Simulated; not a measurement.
Method: DFT PBE, scalar-relativistic, plane waves, PAW. All cells share a 420 eV cutoff and Γ-centred k meshes spaced about 0.3 Å⁻¹ or finer (0.25 for metals, 2π included). No spin polarisation.

These are static total energies at zero pressure.

Two forms of Ag3BiAs were relaxed alike.

A. Space group P-42_1m (No. 113), tetragonal, a = 6.531 Å, c = 5.330 Å. Around Ag on a site of symmetry m lie 2 As at 2.69 Å, 3 Ag at 2.90–3.00 Å and 3 Bi at 3.01–3.16 Å; Ag on a site of symmetry -4 has 2 As at 2.67 Å, 4 Ag at 2.90 Å and 4 Bi at 3.43 Å; Bi is surrounded by 6 Ag at 3.01–3.16 Å, 4 Ag at 3.43 Å and 4 As at 3.64 Å; around As lie 6 Ag at 2.67–2.69 Å and 4 Bi at 3.64 Å.

B. Space group P-6m2 (No. 187), hexagonal, a = 4.616 Å, c = 6.032 Å. Ag on a site of symmetry 3m has 5 Ag at 2.97–3.07 Å, 3 Bi at 3.05 Å and 3 As at 3.07 Å; around Ag on a site of symmetry -6m2 lie 3 As at 2.67 Å, 2 Bi at 3.02 Å and 6 Ag at 3.07 Å; Bi is surrounded by 8 Ag at 3.02–3.05 Å; As has 3 Ag at 2.67 Å and 6 Ag at 3.07 Å.

Question: Which would you expect to be lower, and how large is the difference?

Answer: They are level within the accuracy (6 meV/atom apart, with A the lower in these runs). A has space group P-42_1m (No. 113), 22.7 Å³/atom and no gap on its mesh; B has space group P-6m2 (No. 187), 22.3 Å³/atom and no gap. Counting Ag or Bi atoms around As (for each partner element, those within 1.25 times its shortest distance or 1.15 times the sum of covalent radii, where it is the nearest in units of that sum or under 1.3; a plus sign parts groups by distance over the sum of covalent radii), A has As 6 and B has As 3+6. Even the lower one lies +0.16 eV/atom against the reference forms of the elements (uncorrected), so neither is stable at this level. Both come from trial cells of a structure search, whose lowest cell (I4mm, 23.3 Å³/atom) lies 49 meV/atom below the lower of the two.

The k mesh leaves some 4 meV/atom of noise in the energy of each metallic cell. Spin–orbit coupling, which can matter for Bi, is left out. With atoms moved at random, A came back. B had no clear such test and can be a saddle point. Some structure types and database cells were kept out of the candidates from the start, so a known form may be missing.

Run times: 3 of the runs behind this (PBE cell relaxation; inputs of 5 to 10 atoms) took 76 s to 1.8 min of wall time each, on one thread of AMD EPYC 9R45 (Zen 5). Launch command: `dft run input.yaml --threads 1 --pin off --max-ram 2560MiB --backend cpu --events-out ev --progress --plain --runs-dir out`. The hosts were shared, so the times are rough. The program was a development build.
